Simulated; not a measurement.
# How much does Ni in Cu(111), 2x2 scatter?, part 2 of 3

How strong a scatterer is Ni in Cu(111), 2x2, and does relaxation matter?

unnamed code; plane-wave DFT, PBE, PAW files, collinear spin; ballistic transport by layer matching (Landauer), zero bias; PAW set soft_1 (the session's first sound run).

So far: Set-up; Transmission at ideal sites.

## Step 2: Transmission at ideal sites (continued)

Electrostatic potential energy in the ca plane at fractional y = 0.083, with atoms of Ni and Cu within 0.2 Å of it. With pseudopotentials it is smooth inside the atoms' cores, unlike the true potential.

Ten even steps from '0' (-44 eV) to '9' (19 eV), each cell a mean:
```
99999962258999999999998400169999999999995001
99999830027999999999998400179999999988997435
99999830038999999999999733589988999756899888
99999964469986789988899988999877898634799999
99999998899963479986799999999877899645899878
99899999999853479987899987899988999878997424
99999998789976799999999766689999999999995000
99999962258999999999998699779999999999995001
99999830027999999999998689679999999988997435
99999830038999999999999766689988999756899888
99999964469986789988899988999877898634799999
99999998899963479986799999999877899645899878
99899999999853479987899987899988999878997424
99999998789976799999999731489999999999995000
```
Columns run along c (16.0 Å, from fractional 0.11 to 0.80 of the cell; values clipped at the 3rd and 97th percentile), rows up along a (5.1 Å). Atoms in or near the plane, at fractional coordinates: Ni at (0.50, 0.42), Cu at (0.50, 0.92), Cu at (0.77, 0.46), Cu at (0.77, 0.96).

Valence density in the ca plane at fractional y = 0.083, with atoms of Ni and Cu within 0.2 Å of it. It is the smooth field of the valence electrons, not physical close to the nuclei.

Values in e/Å³, 8 rows by 16 columns, each cell a mean:
```
 0  0  7  5  0  0  0  0  7 25  0  0  0  0  1 13
 0  0  9  6  0  0  0  0  1  3  0  0  0  1  0  1
 0  0  1  0  1  1  0  1  0  0  0  1  0  2  0  1
 0  0  0  0  1  1  0  0  1  3  0  0  0  0  1 14
 0  0  7  5  0  0  0  0  7 21  0  0  0  0  1 13
 0  0  9  6  0  0  0  0  1  3  0  0  0  1  0  1
 0  0  1  0  1  1  0  1  0  0  0  1  0  2  0  1
 0  0  0  0  1  1  0  0  1  3  0  0  0  0  1 14
```
Columns run along c (16.0 Å, from fractional 0.11 to 0.80 of the cell), rows up along a (5.1 Å). Atoms in or near the plane, at fractional coordinates: Ni at (0.50, 0.42), Cu at (0.50, 0.92), Cu at (0.77, 0.46), Cu at (0.77, 0.96).

Nearest the Fermi level spin up passes 2.96 of 3.15 channels of the lower lead and spin down 2.96 of 3.15.

## Step 3: Resistance at ideal sites

This step: plane-wave DFT, PBE, PAW files, collinear spin; ballistic transport by layer matching (Landauer), zero bias; area resistance of the defect plane and resistivity an atomic per cent; PAW set soft_1.

This step gave:

```
area resistance                                                                                 : 0.05723 fΩ m²
T over the leads' mean channel count                                                            : 0.9419
spin asymmetry γ                                                                                : 0 (R down - R up) / (R down + R up)
resistivity per at.% scaled from this dense plane, with the factor 3/4 for isotropic scattering : 0.8226 µΩ cm
```

Averaged over the energies near the Fermi level, 94.2 % of the channels pass, which makes 0.0572 fΩ m².

By hand, with means over the energies near the Fermi level: RA per spin = A (h/e²)(1/T − ½[1/N₁ + 1/N₂]); spin up: 22.63×10⁻²⁰ m² × 25 813 Ω × (1/2.963 − ½[1/3.146 + 1/3.146]) = 0.114 fΩ m²; spin down: 22.63×10⁻²⁰ m² × 25 813 Ω × (1/2.963 − ½[1/3.146 + 1/3.146]) = 0.114 fΩ m². The spins conduct in parallel, so 1/RA = 1/0.114 + 1/0.114 and RA = 0.0572 fΩ m²; γ = (0.114 − 0.114)/(0.114 + 0.114) = 0.

## Step 4: Relaxing the neighbours

The neighbours of the defect are let go while the lead's layers stay on their sites, since a lead must repeat to 0.01 Å.

This step: plane-wave DFT, PBE, PAW files, collinear spin; relaxation with the lead's layers held; PAW set soft_1.

input.yaml reads:

```yaml
crystal:
  lattice:
    - [5.1123254594, 0.0, 0.0]
    - [-2.5561627297, 4.4274037203, 0.0]
    - [-1.2780813649, 0.73790062, 22.9580794202]
  atoms:
    - { symbol: Cu, position: [0.0075757576, 0.9924242424, 0.0454545455] }
    - { symbol: Cu, position: [0.0075757576, 0.4924242424, 0.0454545455] }
    - { symbol: Cu, position: [0.5075757576, 0.9924242424, 0.0454545455] }
    - { symbol: Cu, position: [0.5075757576, 0.4924242424, 0.0454545455] }
    - { symbol: Cu, position: [0.1893939394, 0.3106060606, 0.1363636364] }
    - { symbol: Cu, position: [0.1893939394, 0.8106060606, 0.1363636364] }
    - { symbol: Cu, position: [0.6893939394, 0.3106060606, 0.1363636364] }
    - { symbol: Cu, position: [0.6893939394, 0.8106060606, 0.1363636364] }
    - { symbol: Cu, position: [0.3712121212, 0.1287878788, 0.2272727273] }
    - { symbol: Cu, position: [0.3712121212, 0.6287878788, 0.2272727273] }
    - { symbol: Cu, position: [0.8712121212, 0.1287878788, 0.2272727273] }
    - { symbol: Cu, position: [0.8712121212, 0.6287878788, 0.2272727273] }
    - { symbol: Cu, position: [0.053030303, 0.946969697, 0.3181818182] }
    - { symbol: Cu, position: [0.053030303, 0.446969697, 0.3181818182] }
    - { symbol: Cu, position: [0.553030303, 0.946969697, 0.3181818182] }
    - { symbol: Cu, position: [0.553030303, 0.446969697, 0.3181818182] }
    - { symbol: Cu, position: [0.2348484848, 0.2651515152, 0.4090909091] }
    - { symbol: Cu, position: [0.2348484848, 0.7651515152, 0.4090909091] }
    - { symbol: Cu, position: [0.7348484848, 0.2651515152, 0.4090909091] }
    - { symbol: Cu, position: [0.7348484848, 0.7651515152, 0.4090909091] }
    - { symbol: Ni, position: [0.4166666667, 0.0833333333, 0.5], spin: 1.0 }
    - { symbol: Cu, position: [0.4166666667, 0.5833333333, 0.5] }
    - { symbol: Cu, position: [0.9166666667, 0.0833333333, 0.5] }
    - { symbol: Cu, position: [0.9166666667, 0.5833333333, 0.5] }
    - { symbol: Cu, position: [0.0984848485, 0.9015151515, 0.5909090909] }
    - { symbol: Cu, position: [0.0984848485, 0.4015151515, 0.5909090909] }
    - { symbol: Cu, position: [0.5984848485, 0.9015151515, 0.5909090909] }
    - { symbol: Cu, position: [0.5984848485, 0.4015151515, 0.5909090909] }
    - { symbol: Cu, position: [0.2803030303, 0.2196969697, 0.6818181818] }
    - { symbol: Cu, position: [0.2803030303, 0.7196969697, 0.6818181818] }
    - { symbol: Cu, position: [0.7803030303, 0.2196969697, 0.6818181818] }
    - { symbol: Cu, position: [0.7803030303, 0.7196969697, 0.6818181818] }
    - { symbol: Cu, position: [0.4621212121, 0.0378787879, 0.7727272727] }
    - { symbol: Cu, position: [0.4621212121, 0.5378787879, 0.7727272727] }
    - { symbol: Cu, position: [0.9621212121, 0.0378787879, 0.7727272727] }
    - { symbol: Cu, position: [0.9621212121, 0.5378787879, 0.7727272727] }
    - { symbol: Cu, position: [0.1439393939, 0.8560606061, 0.8636363636] }
    - { symbol: Cu, position: [0.1439393939, 0.3560606061, 0.8636363636] }
    - { symbol: Cu, position: [0.6439393939, 0.8560606061, 0.8636363636] }
    - { symbol: Cu, position: [0.6439393939, 0.3560606061, 0.8636363636] }
    - { symbol: Cu, position: [0.3257575758, 0.1742424242, 0.9545454545] }
    - { symbol: Cu, position: [0.3257575758, 0.6742424242, 0.9545454545] }
    - { symbol: Cu, position: [0.8257575758, 0.1742424242, 0.9545454545] }
    - { symbol: Cu, position: [0.8257575758, 0.6742424242, 0.9545454545] }
magnetization:
  spin_polarized: true
kpoints:
  mp_grid: { grid: [5, 5, 1] }
hamiltonian:
  xc: pbe
  pseudopotentials: { kind: paw, paw: { folder: soft_1 } }
scf:
  occupations: { method: fermi_dirac, width: 0.1 }
relax:
  f_tol: 0.03
  max_steps: 40
  constraints:
    - { sites: [0, 1, 2, 3, 4, 5, 6, 7, 8, 9, 10, 11, 32, 33, 34, 35, 36, 37, 38, 39, 40, 41, 42, 43] }
```

Started as:

```console
$ dft run input.yaml --threads 4 --pin off --max-ram 15360MiB --backend cpu --events-out ev --progress --plain --runs-dir out
```

Numbers of over 12 decimals in the logs are rounded to 6 here.

Output:

```text
[...]
Crystal: 44 atoms, lattice volume = 519.641 Å³
Basis set: ecut = 420 eV, 10219 PW (Γ), exchange–correlation on 72×72×320 points (8 copies of the dense FFT grid, shifted against one another)
Bands: 502, of which v1, the nominal top of the filled ones, is band 418 counted from 1 (417 counted from 0)
Symmetry: 4 space group operations
[...]
k-points: 9 of 25
[...]
Starting moments: Σ|m| = 1 μB on 1 of 44 sites
[...]
SCF iter   1: F=—  HF=-290761.063348 eV  |F-HF|=—  |Δ(HF+E_count)|=         —  Δρ=1.38e-1 (↑1.36e-1 ↓1.38e-1)  dr2=2.47e2  dr2_m=3.40e-1  M=0.464 μB ∫|m|=0.702 μB  β_m=0.30  ethr=3.10e-3  ⟨swp⟩=4.6  Hψ=27207  notcnv=0  defer=17
[...]
SCF iter  17: F=-290722.598717 eV  HF=-290722.598725 eV  |F-HF|=8.71e-6  |Δ(HF+E_count)|=   1.42e-6  Δρ=2.18e-5 (↑2.09e-5 ↓2.18e-5)  dr2=9.14e-6  dr2_m=2.81e-9  M=-0.000 μB ∫|m|=0.000 μB  ethr=2.69e-9  ⟨swp⟩=1.0  Hψ=18146  notcnv=0
[...]
SCF 1 converged in 17 iterations: F = -290722.598717 eV  dr2 = 9.14e-6
[...]
relax step   1: F+E_penalty+E_count = -290722.59871659 eV  Δ(F+E_penalty+E_count) = +0.000e0 eV  max|allowed force component| = 8.168e-2 eV/Å  Δτ_max = 0.0000 Å  (17 SCF iters, dr2 threshold 2.25e-5 eV, accepted)
[...]
Starting moments: Σ|m| = 1 μB on 1 of 44 sites; this step starts from the density that it was given
[...]
iter 1 solved again at ethr=7.12e-8 eV; its pass at ethr=3.10e-3 eV (dr2=5.94e-4 eV) is discarded
[...]
SCF iter  14: F=-290722.601343 eV  HF=-290722.601343 eV  |F-HF|=1.58e-8  |Δ(HF+E_count)|=   1.05e-9  Δρ=9.72e-7 (↑9.72e-7 ↓9.72e-7)  dr2=1.61e-8  dr2_m=3.52e-16  M=0.000 μB ∫|m|=0.000 μB  ethr=1.94e-12  ⟨swp⟩=1.0  Hψ=25730  notcnv=0
the starting moments were not kept: the SCF closed with an absolute magnetisation of 2.6e-8 μB, where they sum to 1 μB in size (1 site). That is at most 0.1 of that sum. Measured as dr2_m measures the in/out step, that magnetisation stands 9.0e-17 eV from none, at or under the dr2_threshold of 1.0e-7 eV: it is no larger than a step whose dr2_m would equal this threshold.
SCF 2 converged in 14 iterations: F = -290722.601343 eV  dr2 = 1.61e-8
relax step   2: F+E_penalty+E_count = -290722.60134262 eV  Δ(F+E_penalty+E_count) = -2.626e-3 eV  max|allowed force component| = 5.061e-2 eV/Å  Δτ_max = 0.0054 Å  (14 SCF iters, accepted)
SCF iter   1: F=—  HF=-290722.603917 eV  |F-HF|=—  |Δ(HF+E_count)|=         —  Δρ=4.01e-4 (↑4.01e-4 ↓4.01e-4)  dr2=1.60e-3  dr2_m=3.21e-11  M=-0.000 μB ∫|m|=0.000 μB  β_m=0.65  ethr=1.91e-6  ⟨swp⟩=4.4  Hψ=18628  notcnv=0  defer=1134
[...]
SCF iter  15: F=-290722.603100 eV  HF=-290722.603100 eV  |F-HF|=4.77e-9  |Δ(HF+E_count)|=   7.80e-9  Δρ=4.73e-7 (↑4.73e-7 ↓4.73e-7)  dr2=5.21e-9  dr2_m=2.48e-16  M=0.000 μB ∫|m|=0.000 μB  ethr=1.00e-12  ⟨swp⟩=1.0  Hψ=24988  notcnv=0
[...]
SCF 3 converged in 15 iterations: F = -290722.603100 eV  dr2 = 5.21e-9
relax step   3: F+E_penalty+E_count = -290722.60309967 eV  Δ(F+E_penalty+E_count) = -1.757e-3 eV  max|allowed force component| = 3.639e-3 eV/Å  Δτ_max = 0.0089 Å  (15 SCF iters, accepted)
SCF converged after 15 iterations
Magnetization: 0.0000 μB (417.5000 up, 417.5000 down)
Absolute magnetization: 0.0000 μB (∫|ρ↑−ρ↓|, with the PAW one-centre terms)
[...]
Per-site moments (μB) at R_I (Å): [(5.169166578144074e-11, 1.054417), (4.27033603197675e-11, 1.054417), (1.836954721964204e-11, 1.054417), (5.169175564755885e-11, 1.054417), (4.177539757536019e-11, 1.054417), (5.724482469218085e-11, 1.054417), (5.7244974252631224e-11, 1.054417), (4.860485172481769e-11, 1.054417), (-1.5820823654724418e-11, 1.054417), (2.0255451660597896e-11, 1.054417), (2.0255317739783098e-11, 1.05441 [...]
Free energy (F): -290722.603100 eV
[...]
Internal energy: -290722.027271 eV  (E = F + TS)
E sigma→0 (E₀):  -290722.315185 eV
Entropy (-TS):   -0.575828 eV (-13.087 meV/atom)
Fermi energy:    16.295402 eV
[...]
--- Forces (eV/Å), atoms counted from 1 ---
  atom   1  Cu    -0.00069748    -0.00008222    -0.00139710
  atom   2  Cu     0.00017300    -0.00009988     0.00142464
  atom   3  Cu     0.00062456    -0.00036059    -0.00302116
  atom   4  Cu    -0.00027754     0.00064514    -0.00139710
  atom   5  Cu     0.00130086    -0.00075105     0.00066066
  atom   6  Cu     0.00105242     0.00163954     0.00312157
  atom   7  Cu    -0.00089368    -0.00173120     0.00312157
  atom   8  Cu    -0.00075814     0.00043772     0.00340758
  atom   9  Cu    -0.00140621     0.00081188     0.01728417
  atom  10  Cu    -0.00507236    -0.00306573     0.01681688
  atom  11  Cu     0.00011882     0.00592566     0.01681688
  atom  12  Cu     0.00494030    -0.00285228     0.01284625
  atom  13  Cu     0.00085688     0.00056772    -0.00040633
  atom  14  Cu     0.00013400    -0.00007736     0.00363946
  atom  15  Cu    -0.00091152     0.00052626    -0.00038723
  atom  16  Cu    -0.00006322    -0.00102594    -0.00040633
  atom  17  Cu    -0.00276669     0.00159735    -0.00006007
  atom  18  Cu    -0.00008666    -0.00308265     0.00018928
  atom  19  Cu     0.00262633     0.00161638     0.00018928
  atom  20  Cu    -0.00016505     0.00009529    -0.00042988
  atom  21  Ni     0.00000000     0.00000000     0.00000000
  atom  22  Cu     0.00000000     0.00000000     0.00000000
  atom  23  Cu    -0.00000000    -0.00000000     0.00000000
  atom  24  Cu     0.00000000     0.00000000     0.00000000
  atom  25  Cu    -0.00262633    -0.00161638    -0.00018928
  atom  26  Cu     0.00016505    -0.00009529     0.00042988
  atom  27  Cu     0.00276669    -0.00159735     0.00006007
  atom  28  Cu     0.00008666     0.00308265    -0.00018928
  atom  29  Cu     0.00091152    -0.00052626     0.00038723
  atom  30  Cu     0.00006322     0.00102594     0.00040633
  atom  31  Cu    -0.00085688    -0.00056772     0.00040633
  atom  32  Cu    -0.00013400     0.00007736    -0.00363946
  atom  33  Cu     0.00140621    -0.00081188    -0.01728417
  atom  34  Cu     0.00507236     0.00306573    -0.01681688
  atom  35  Cu    -0.00011882    -0.00592566    -0.01681688
  atom  36  Cu    -0.00494030     0.00285228    -0.01284625
  atom  37  Cu     0.00089368     0.00173120    -0.00312157
  atom  38  Cu     0.00075814    -0.00043772    -0.00340758
  atom  39  Cu    -0.00130086     0.00075105    -0.00066066
  atom  40  Cu    -0.00105242    -0.00163954    -0.00312157
  atom  41  Cu    -0.00062456     0.00036059     0.00302116
  atom  42  Cu     0.00027754    -0.00064514     0.00139710
  atom  43  Cu     0.00069748     0.00008222     0.00139710
  atom  44  Cu    -0.00017300     0.00009988    -0.00142464
  max |Σ_I F_I| component: 2.28e-17 eV/Å
--- Relaxed structure (3 steps of the walk, 3 accepted, 0 SCFs on fresh bases) ---
  F+E_penalty+E_count = -290722.60309967 eV   max|allowed force component| = 3.639e-3 eV/Å
  atoms:
    - { symbol: Cu, position: [0.00757576, 0.992424, 0.0454545455] }
    - { symbol: Cu, position: [0.00757576, 0.492424, 0.045455] }
    - { symbol: Cu, position: [0.507576, 0.992424, 0.0454545455] }
    - { symbol: Cu, position: [0.507576, 0.492424, 0.0454545455] }
    - { symbol: Cu, position: [0.189394, 0.310606, 0.136364] }
    - { symbol: Cu, position: [0.189394, 0.810606, 0.1363636364] }
    - { symbol: Cu, position: [0.689394, 0.310606, 0.1363636364] }
    - { symbol: Cu, position: [0.689394, 0.810606, 0.136364] }
    - { symbol: Cu, position: [0.371212, 0.128788, 0.2272727273] }
    - { symbol: Cu, position: [0.371212, 0.628788, 0.2272727273] }
    - { symbol: Cu, position: [0.871212, 0.128788, 0.2272727273] }
    - { symbol: Cu, position: [0.871212, 0.628788, 0.2272727273] }
    - { symbol: Cu, position: [0.052990, 0.946898, 0.318276] }
    - { symbol: Cu, position: [0.053074, 0.446926, 0.318592] }
    - { symbol: Cu, position: [0.553006, 0.946994, 0.318256] }
    - { symbol: Cu, position: [0.553102, 0.447010, 0.318276] }
    - { symbol: Cu, position: [0.235615, 0.264385, 0.409648] }
    - { symbol: Cu, position: [0.235559, 0.766420, 0.409656] }
    - { symbol: Cu, position: [0.733580, 0.264441, 0.409656] }
    - { symbol: Cu, position: [0.734765, 0.765235, 0.409044] }
    - { symbol: Ni, position: [0.416667, 0.083333, 0.5] }
    - { symbol: Cu, position: [0.416667, 0.583333, 0.5] }
    - { symbol: Cu, position: [0.916667, 0.083333, 0.5] }
    - { symbol: Cu, position: [0.916667, 0.583333, 0.5] }
    - { symbol: Cu, position: [0.099753, 0.902226, 0.590344] }
    - { symbol: Cu, position: [0.098568, 0.401432, 0.590956] }
    - { symbol: Cu, position: [0.597718, 0.902282, 0.590352] }
    - { symbol: Cu, position: [0.597774, 0.400247, 0.590344] }
    - { symbol: Cu, position: [0.280328, 0.219672, 0.681744] }
    - { symbol: Cu, position: [0.280231, 0.719657, 0.681724] }
    - { symbol: Cu, position: [0.780343, 0.219769, 0.681724] }
    - { symbol: Cu, position: [0.780260, 0.719740, 0.681408] }
    - { symbol: Cu, position: [0.462121, 0.037879, 0.7727272727] }
    - { symbol: Cu, position: [0.462121, 0.537879, 0.772727] }
    - { symbol: Cu, position: [0.962121, 0.037879, 0.772727] }
    - { symbol: Cu, position: [0.962121, 0.537879, 0.772727] }
    - { symbol: Cu, position: [0.143939, 0.856061, 0.8636363636] }
    - { symbol: Cu, position: [0.143939, 0.356061, 0.8636363636] }
    - { symbol: Cu, position: [0.643939, 0.856061, 0.8636363636] }
    - { symbol: Cu, position: [0.643939, 0.356061, 0.8636363636] }
    - { symbol: Cu, position: [0.325758, 0.174242, 0.9545454545] }
    - { symbol: Cu, position: [0.325758, 0.674242, 0.954545] }
    - { symbol: Cu, position: [0.825758, 0.174242, 0.954545] }
    - { symbol: Cu, position: [0.825758, 0.674242, 0.954545] }
```

Wall time 14 min (4 threads of Arm Neoverse V1, shared host); peak memory 6.5 GiB; 56 min of CPU time.

The steps of the relaxation:

```csv
step,energy less that of the first step (eV),largest force component (eV/Å)
1,0.0000,0.0817
2,-0.0026,0.0506
3,-0.0044,0.0036
```

Forces are held to the 4 operations that the run works with; a distortion that breaks them can't arise in this run.

The atoms that moved most (Å):

```csv
atom,dx,dy,dz,length
Cu19,-0.005,-0.003,0.013,0.014
Cu18,0.000,0.006,0.013,0.014
Cu25,0.005,0.003,-0.013,0.014
Cu28,0.000,-0.006,-0.013,0.014
Cu17,0.005,-0.003,0.013,0.014
Cu27,-0.005,0.003,-0.013,0.014
Cu14,0.000,0.000,0.009,0.009
Cu32,0.000,0.000,-0.009,0.009
```

Numbers from this step:

```
free energy             : -290722.6031 eV
energy at zero smearing : -290722.3152 eV
```

The largest force component on a free atom ends at 0.0036 eV/Å, under the tolerance of 0.03, after 3 steps.

(Part 2 of 3 ends here.)

[Logs are printed without paths, hosts, clocks, repeated set-up lines and the standing remarks that a program may print on its own settings, such as how far it seeks lower states.]

[Hosts, paths, dates, database ids (printed as entryN), source tags and the programs' standing remarks are cut or masked in the printed files.]
